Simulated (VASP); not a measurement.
# Ti2C (P-3m1) in VASP: settings compared

Aim: see how the results for Ti2C move with the level of theory and the settings. Levels: PBE, r2SCAN. Tasks: relaxation of cell and atoms, single point.

Everything below comes from runs of VASP 6.6.1. Logs are shortened: lines on timing, memory, paths and dates and some standing lists are left out, and cuts for length are marked.

## Step 1: The crystal as given

Symmetry: P-3m1, No. 164, trigonal system. The conventional cell has a = 3.067 Å, b = 3.067 Å, c = 4.914 Å, α = 90.00°, β = 90.00°, γ = 120.00°. Around Ti (site symmetry 3m) lie 3 C at 2.12 Å. C (site symmetry -3m) has 6 Ti at 2.12 Å as nearest neighbours.

The cell was built by a generator and needn't be a form met in nature.

## Step 2: Relaxation of cell and atoms, PBE

INCAR reads:

```
SYSTEM = Ti2C
PREC     = Accurate       ! precision mode
ENCUT    = 520            ! plane-wave cutoff, eV
EDIFF    = 1E-6           ! SCF threshold, eV
ISMEAR   = 0              ! smearing method
SIGMA    = 0.1            ! smearing width, eV
LREAL    = .FALSE.        ! projectors in reciprocal space
LASPH    = .TRUE.         ! aspherical terms in the spheres
NELM     = 120            ! most SCF steps
ALGO     = Normal         ! electronic algorithm
ISIF     = 3              ! what is computed and relaxed
LWAVE    = .FALSE.        ! write WAVECAR
LCHARG   = .FALSE.        ! write CHGCAR
GGA      = PE             ! functional
IBRION   = 2              ! ionic algorithm
NSW      = 90             ! ionic steps
EDIFFG   = -0.01          ! ionic threshold
KPAR     = 4
```

KPOINTS reads:

```
regular mesh
0
G
  12 12 8
  0 0 0
```

POSCAR reads:

```
Ti2C
1.0
    3.0668317500      0.0000000000      0.0000000000
   -1.5334158700      2.6559542000      0.0000000000
    0.0000000000      0.0000000000      4.9140000000
Ti C
2 1
Direct
    0.6666666700      0.3333333300      0.7641432600
    0.3333333300      0.6666666700      0.2358567400
    0.0000000000      0.0000000000      0.0000000000
```

Potentials or basis: VASP PAW PBE potentials, release 64 (Ti_sv, C).

The run is started by

```bash
> cat potpaw_PBE.64/Ti_sv/POTCAR potpaw_PBE.64/C/POTCAR > POTCAR
> mpirun -np 4 vasp_std > vasp.out
```

OUTCAR:

```text
SYSTEM = Ti2C
   PREC = Accurate
   ENCUT = 520
   EDIFF = 1E-6
   ISMEAR = 0
   LREAL = .FALSE.
   LASPH = .TRUE.
   NELM = 120
   ISIF = 3
   GGA = PE
   IBRION = 2
   NSW = 90
   EDIFFG = -0.01

 ion  position               nearest neighbor table
   1  0.667  0.333  0.764-   3 2.12   3 2.12   3 2.12   2 2.92   2 2.92   2 2.92
   2  0.333  0.667  0.236-   3 2.12   3 2.12   3 2.12   1 2.92   1 2.92   1 2.92
   3  0.000  0.000  0.000-   1 2.12   2 2.12   2 2.12   1 2.12   1 2.12   2 2.12

  LATTYP: Found a hexagonal cell.
 ALAT       =     3.0668317500
 C/A-ratio  =     1.6023050498

  Lattice vectors:

 A1 = (   3.0668317500,   0.0000000000,   0.0000000000)
 A2 = (  -1.5334158700,   2.6559542000,   0.0000000000)
 A3 = (   0.0000000000,   0.0000000000,   4.9140000000)

Analysis of symmetry for initial positions (statically):
=====================================================================
 Subroutine PRICEL returns:
 Original cell was already a primitive cell.

 Routine SETGRP: Setting up the symmetry group for a
 hexagonal supercell.

 Subroutine GETGRP returns: Found 12 space group operations
 (whereof 12 operations were pure point group operations)
 out of a pool of 24 trial point group operations.

The static configuration has the point symmetry D_3d.

Analysis of symmetry for dynamics (positions and initial velocities):
=====================================================================
 Subroutine PRICEL returns:
 Original cell was already a primitive cell.

 Routine SETGRP: Setting up the symmetry group for a
 hexagonal supercell.

 Subroutine GETGRP returns: Found 12 space group operations
 (whereof 12 operations were pure point group operations)
 out of a pool of 24 trial point group operations.

The dynamic configuration has the point symmetry D_3d.

 Subroutine INISYM returns: Found 12 space group operations
 (whereof 12 operations are pure point group operations),
 and found     1 'primitive' translations

----------------------------------------------------------------------------------------

                                     Primitive cell

  volume of cell :      40.0263

  direct lattice vectors                    reciprocal lattice vectors
     3.066831750  0.000000000  0.000000000     0.326069404  0.188256258  0.000000000
    -1.533415870  2.655954200  0.000000000     0.000000000  0.376512517  0.000000000
     0.000000000  0.000000000  4.914000000     0.000000000  0.000000000  0.203500204

  length of vectors
     3.066831750  3.066831743  4.914000000     0.376512516  0.376512517  0.203500204

  position of ions in fractional coordinates (direct lattice)
     0.666666670  0.333333330  0.764143260
     0.333333330  0.666666670  0.235856740
     0.000000000  0.000000000  0.000000000

  ion indices of the primitive-cell ions
   primitive index   ion index
                 1           1
                 2           2
                 3           3

----------------------------------------------------------------------------------------

 KPOINTS: regular mesh

Automatic generation of k-mesh.
 Grid dimensions read from file:
 generate k-points for:   12   12    8

 Generating k-lattice:

  Cartesian coordinates                     Fractional coordinates (reciprocal lattice)
     0.027172450  0.015688021  0.000000000     0.083333333  0.000000000  0.000000000
     0.000000000  0.031376043  0.000000000     0.000000000  0.083333333  0.000000000
     0.000000000  0.000000000  0.025437525     0.000000000  0.000000000  0.125000000

  Length of vectors
     0.031376043  0.031376043  0.025437525

  Shift w.r.t. Gamma in fractional coordinates (k-lattice)
     0.000000000  0.000000000  0.000000000

 Subroutine IBZKPT returns following result:
 ===========================================

 Found    131 irreducible k-points:

 Following reciprocal coordinates:
            Coordinates               Weight
  0.000000  0.000000  0.000000      1.000000
  0.083333  0.000000  0.000000      6.000000
  0.166667  0.000000  0.000000      6.000000
  0.250000 -0.000000  0.000000      6.000000
  0.333333 -0.000000  0.000000      6.000000
  0.416667  0.000000  0.000000      6.000000
[... 16 lines left out ...]
  0.166667  0.000000  0.125000      6.000000
  0.000000  0.166667  0.125000      6.000000
 [... further k-points ...]
   k-points           NKPTS =    131   k-points in BZ     NKDIM =    131   number of bands    NBANDS=     18
   number of dos      NEDOS =    301   number of ions     NIONS =      3
   total plane-waves  NPLWV =  23040
   dimension x,y,z NGX =    24 NGY =   24 NGZ =   40
   dimension x,y,z NGXF=    48 NGYF=   48 NGZF=   80
   ions per type =               2   1
   NGX,Y,Z   is equivalent  to a cutoff of  13.01, 13.01, 13.53 a.u.
   NGXF,Y,Z  is equivalent  to a cutoff of  26.02, 26.02, 27.06 a.u.
 SYSTEM =  Ti2C
   PREC   = accura    normal or accurate (medium, high low for compatibility)
[... 54 lines left out ...]
  ext. energy  EPLUGINS =         0.00000000
  ---------------------------------------------------
  free energy    TOTEN  =       -26.71453675 eV

  energy without entropy =      -26.70645750  energy(sigma->0) =      -26.71049713

------------------------ aborting loop because EDIFF is reached ----------------------------------------

  FORCE on cell =-STRESS in cart. coord.  units (eV):
  Direction    XX          YY          ZZ          XY          YZ          ZX
  --------------------------------------------------------------------------------------
  -------------------------------------------------------------------------------------
  Total       -0.0515122     -0.0515122      0.1414853     -0.0000000      0.0000000      0.0000000
  in kB       -2.0619337     -2.0619337      5.6633885     -0.0000000      0.0000000      0.0000000
  external PRESSURE =       0.5131737 kB  Pullay stress =       0.0000000 kB

 VOLUME and BASIS-vectors are now :
 -----------------------------------------------------------------------------
  energy-cutoff  :      520.00
  volume of cell :       40.03
      direct lattice vectors                 reciprocal lattice vectors
     3.066831750  0.000000000  0.000000000     0.326069404  0.188256258  0.000000000
    -1.533415870  2.655954200  0.000000000     0.000000000  0.376512517  0.000000000
     0.000000000  0.000000000  4.914000000     0.000000000  0.000000000  0.203500204
[... 112 lines left out ...]
 POSITION                                       TOTAL-FORCE (eV/Angst)
 -----------------------------------------------------------------------------------
      1.53220      0.88462      3.76337         0.000000      0.000000      0.020319
     -0.00000      1.76923      1.16132        -0.000000     -0.000000     -0.020319
      0.00000      0.00000      0.00000         0.000000      0.000000      0.000000
 -----------------------------------------------------------------------------------
    total drift:                                0.000000     -0.000000     -0.000000

  FREE ENERGIE OF THE ION-ELECTRON SYSTEM (eV)
  ---------------------------------------------------
  free  energy   TOTEN  =       -26.7147568336 eV

  energy  without entropy=      -26.7066577587  energy(sigma->0) =      -26.71070730

--------------------------------------- Ionic step        5  -------------------------------------------

 number of electron      27.9999993 magnetization

 Free energy of the ion-electron system (eV)
  ---------------------------------------------------
  ext. energy  EPLUGINS =         0.00000000
  ---------------------------------------------------
  free energy    TOTEN  =       -26.71477603 eV

  energy without entropy =      -26.70671969  energy(sigma->0) =      -26.71074786

 E-fermi :   8.1351     XC(G=0): -11.7678

 val. band max:        8.1057611781   @ k =   0.2500   0.2500   0.2500
 cond. band min:       8.1452676846   @ k =   0.1667   0.0000   0.3750
 fundamental gap:      0.0395065065
 Fermi energy:         8.1350923399

 k-point     1 :       0.0000    0.0000    0.0000
  band No.  band energies     occupation
      1     -48.5538      2.00000
      2     -48.4665      2.00000
      3     -25.1236      2.00000
      4     -24.6099      2.00000
      5     -24.5859      2.00000
      6     -24.5859      2.00000
[... 10 lines left out ...]
     17       9.6245      0.00000
     18       9.6245      0.00000
[... 463 lines left out ...]
 k-point    24 :       0.0000    0.1667    0.1250
  band No.  band energies     occupation
      1     -48.5350      2.00000
      2     -48.4624      2.00000
      3     -25.0717      2.00000
      4     -24.6834      2.00000
      5     -24.6458      2.00000
      6     -24.6146      2.00000
[... 10 lines left out ...]
     17       9.7483      0.00000
     18       9.8007      0.00000

 [... further k-points ...]

------------------------ aborting loop because EDIFF is reached ----------------------------------------

  FORCE on cell =-STRESS in cart. coord.  units (eV):
  Direction    XX          YY          ZZ          XY          YZ          ZX
  --------------------------------------------------------------------------------------
  -------------------------------------------------------------------------------------
  Total        0.0122480      0.0122480      0.0231111      0.0000000     -0.0000000     -0.0000000
  in kB        0.4901060      0.4901060      0.9247993      0.0000000     -0.0000000     -0.0000000
  external PRESSURE =       0.6350038 kB  Pullay stress =       0.0000000 kB

 VOLUME and BASIS-vectors are now :
 -----------------------------------------------------------------------------
  energy-cutoff  :      520.00
  volume of cell :       40.04
      direct lattice vectors                 reciprocal lattice vectors
     3.063833065 -0.000000000 -0.000000000     0.326388540  0.188440511  0.000000000
    -1.531916528  2.653357263 -0.000000000     0.000000000  0.376881023 -0.000000000
    -0.000000000  0.000000000  4.925192673     0.000000000  0.000000000  0.203037742

 POSITION                                       TOTAL-FORCE (eV/Angst)
 -----------------------------------------------------------------------------------
      1.53192      0.88445      3.76475        -0.000000      0.000000      0.002438
     -0.00000      1.76890      1.16044         0.000000     -0.000000     -0.002438
      0.00000     -0.00000     -0.00000        -0.000000     -0.000000      0.000000
 -----------------------------------------------------------------------------------
    total drift:                                0.000000      0.000000      0.000000

  FREE ENERGIE OF THE ION-ELECTRON SYSTEM (eV)
  ---------------------------------------------------
  free  energy   TOTEN  =       -26.7147760330 eV

  energy  without entropy=      -26.7067196935  energy(sigma->0) =      -26.71074786

 reached required accuracy - stopping structural energy minimisation
```

Run time: 43 s. Hardware: 4 MPI ranks of Intel Xeon Platinum 8488C (Sapphire Rapids), shared host; peak memory 0.22 GiB.

Results:

```
Free energy                            : -26.7148 eV
Relaxed volume                         : 13.35 Å³/atom
Relaxed cell                           : a = 3.064 Å, b = 3.064 Å, c = 4.925 Å, α = 90.00°, β = 90.00°, γ = 120.00°
Space group after relaxing (to 0.05 Å) : P-3m1 (No. 164)
Energy gained by relaxing              : 0.1 meV/atom
Ionic steps                            : 5
Pressure after relaxing                : 0.1 GPa
Band gap on the k mesh                 : none (metal or under the smearing width)
```

Forces in eV/Å, atoms in the order of the input:
```
Ti   0.000  0.000  0.002
Ti   0.000  0.000 -0.002
C    0.000  0.000  0.000
```

The path:
```csv
step,energy change (eV),largest force (eV/Å),pressure (GPa),volume (Å³)
1,0.0000,0.0043,0.05,40.03
2,-0.0002,0.0214,-0.02,40.05
3,-0.0002,0.0209,-0.03,40.05
4,-0.0002,0.0203,-0.03,40.05
5,-0.0002,0.0024,0.06,40.04
```

Final structure:
```
Ti C
1.0
     3.06383    0.00000    0.00000
    -1.53192    2.65336    0.00000
     0.00000    0.00000    4.92519
Ti C
2 1
Cartesian
  1.5319 0.8845 3.7647
  0.0000 1.7689 1.1604
  0.0000 0.0000 0.0000
```

Levels at points of the mesh, in eV from the Fermi level:
```tsv
k point	band 10	band 11	band 12	band 13	band 14	band 15	band 16	band 17	band 18
(0.00, 0.00, 0.00)	-4.69	-2.19	-2.19	-2.08	0.86	1.09	1.09	1.49	1.49
(0.50, 0.00, 0.00)	-4.79	-2.74	-2.44	-1.58	-0.72	0.27	2.78	2.98	3.29
(0.00, 0.00, 0.50)	-5.51	-2.31	-2.31	-0.96	0.14	0.73	0.73	2.19	2.19
(0.50, 0.00, 0.50)	-4.75	-2.91	-2.26	-0.97	-0.43	0.07	1.91	2.58	2.95
```

## Step 3: Relaxation of cell and atoms, PBE

Edit INCAR of step 2 so:

```diff
@@ -3,3 +3,3 @@
 ENCUT    = 520            ! plane-wave cutoff, eV
-EDIFF    = 1E-6           ! SCF threshold, eV
+EDIFF    = 1E-7           ! SCF threshold, eV
 ISMEAR   = 0              ! smearing method
@@ -15,4 +15,5 @@
 IBRION   = 2              ! ionic algorithm
-NSW      = 90             ! ionic steps
-EDIFFG   = -0.01          ! ionic threshold
+NSW      = 60             ! ionic steps
+EDIFFG   = -0.005         ! ionic threshold
+POTIM    = 0.3            ! step
 KPAR     = 4
```

KPOINTS is that of step 2.

POSCAR reads:

```
Ti2C                                    
1.0
    3.0638330654     -0.0000000000     -0.0000000000
   -1.5319165277      2.6533572630     -0.0000000000
   -0.0000000000      0.0000000000      4.9251926728
  Ti              C             
     2     1
Direct
     0.6666666699999979    0.3333333300000021    0.7643858884435384
     0.3333333300000021    0.6666666699999979    0.2356141115564615
     0.0000000000000000    0.0000000000000000    0.0000000000000000
```

Potentials or basis: VASP PAW PBE potentials, release 64 (Ti_sv, C).

The run is started by

```bash
> cat potpaw_PBE.64/Ti_sv/POTCAR potpaw_PBE.64/C/POTCAR > POTCAR
> mpirun -np 4 vasp_std > vasp.out
```

It took 50 s on 4 MPI ranks of Intel Xeon Platinum 8488C (Sapphire Rapids), shared host; peak memory 0.21 GiB.

It converged, with:

```
Free energy                            : -26.7148 eV
Relaxed volume                         : 13.35 Å³/atom
Relaxed cell                           : a = 3.064 Å, b = 3.064 Å, c = 4.926 Å, α = 90.00°, β = 90.00°, γ = 120.00°
Space group after relaxing (to 0.05 Å) : P-3m1 (No. 164)
Energy gained by relaxing              : 0.0 meV/atom
Ionic steps                            : 5
Pressure after relaxing                : 0.0 GPa
Largest force after relaxing           : 0.004 eV/Å
Band gap on the k mesh                 : none (metal or under the smearing width)
```

Forces in eV/Å, atoms in the order of the input:
```
Ti   0.000  0.000  0.004
Ti   0.000  0.000 -0.004
C    0.000  0.000  0.000
```

Final structure:
```
Ti C
1.0
     3.06442    0.00000    0.00000
    -1.53221    2.65387    0.00000
     0.00000    0.00000    4.92640
Ti C
2 1
Direct
  0.66667 0.33333 0.76442
  0.33333 0.66667 0.23558
  0.00000 0.00000 0.00000
```

Levels at points of the mesh, in eV from the Fermi level:
| k point | band 12 | band 13 | band 14 | band 15 | band 16 | band 17 |
| --- | --- | --- | --- | --- | --- | --- |
| (0.00, 0.00, 0.00) | -2.19 | -2.08 | 0.86 | 1.09 | 1.09 | 1.49 |
| (0.50, 0.00, 0.00) | -2.44 | -1.58 | -0.72 | 0.27 | 2.78 | 2.98 |
| (0.00, 0.00, 0.50) | -2.31 | -0.96 | 0.14 | 0.73 | 0.73 | 2.19 |
| (0.50, 0.00, 0.50) | -2.26 | -0.97 | -0.43 | 0.07 | 1.91 | 2.58 |

## Step 4: Single point, r2SCAN

INCAR reads:

```
SYSTEM = Ti2C
PREC     = Accurate       ! precision mode
ENCUT    = 520            ! plane-wave cutoff, eV
EDIFF    = 1E-6           ! SCF threshold, eV
ISMEAR   = 0              ! smearing method
SIGMA    = 0.1            ! smearing width, eV
LREAL    = .FALSE.        ! projectors in reciprocal space
LASPH    = .TRUE.         ! aspherical terms in the spheres
NELM     = 150            ! most SCF steps
ALGO     = Normal         ! electronic algorithm
ISIF     = 2              ! what is computed and relaxed
LWAVE    = .FALSE.        ! write WAVECAR
LCHARG   = .FALSE.        ! write CHGCAR
METAGGA  = R2SCAN         ! meta-GGA
LMIXTAU  = .TRUE.       
NBANDS   = 21             ! bands
KPAR     = 4
```

KPOINTS is that of step 3.

POSCAR reads:

```
Ti2C                                    
1.0
    3.0644232825      0.0000000000     -0.0000000000
   -1.5322116363      2.6538684060      0.0000000000
   -0.0000000000      0.0000000000      4.9264023118
  Ti              C             
     2     1
Direct
     0.6666666699999979    0.3333333300000021    0.7644239314445345
     0.3333333300000021    0.6666666699999979    0.2355760685554655
     1.0000000000000000    1.0000000000000000    0.0000000000000000
```

The run is started by

```bash
> cat potpaw_PBE.64/Ti_sv/POTCAR potpaw_PBE.64/C/POTCAR > POTCAR
> mpirun -np 4 vasp_std > vasp.out
```

It took 73 s on 4 MPI ranks of Intel Xeon Platinum 8488C (Sapphire Rapids), shared host; peak memory 0.22 GiB.

The run converged. Its results:

```
Free energy            : -37.9653 eV
Pressure               : -0.3 GPa
Largest force          : 0.054 eV/Å
Band gap on the k mesh : none (metal or under the smearing width)
```

Forces on the atoms (eV/Å):
```
Ti   0.000  0.000 -0.054
Ti   0.000  0.000  0.054
C    0.000  0.000  0.000
```

Stress tensor (GPa, compression positive):
```
-0.29  0.00  0.00
 0.00 -0.29  0.00
 0.00  0.00 -0.37
```

Levels at points of the mesh, in eV from the Fermi level:
| k point | band 10 | band 11 | band 12 | band 13 | band 14 | band 15 | band 16 | band 17 | band 18 | band 19 |
| --- | --- | --- | --- | --- | --- | --- | --- | --- | --- | --- |
| (0.00, 0.00, 0.00) | -4.95 | -2.41 | -2.38 | -2.38 | 1.03 | 1.28 | 1.28 | 1.58 | 1.58 | 2.71 |
| (0.50, 0.00, 0.00) | -5.07 | -2.96 | -2.63 | -1.58 | -0.84 | 0.24 | 3.02 | 3.09 | 3.50 | 3.69 |
| (0.00, 0.00, 0.50) | -5.87 | -2.50 | -2.50 | -1.09 | 0.24 | 0.91 | 0.91 | 2.29 | 2.29 | 2.98 |
| (0.50, 0.00, 0.50) | -5.02 | -3.14 | -2.46 | -0.97 | -0.55 | 0.03 | 2.02 | 2.77 | 3.19 | 3.43 |

Caveat: the PAW data sets were made with another functional, which shifts forces and pressure a little.
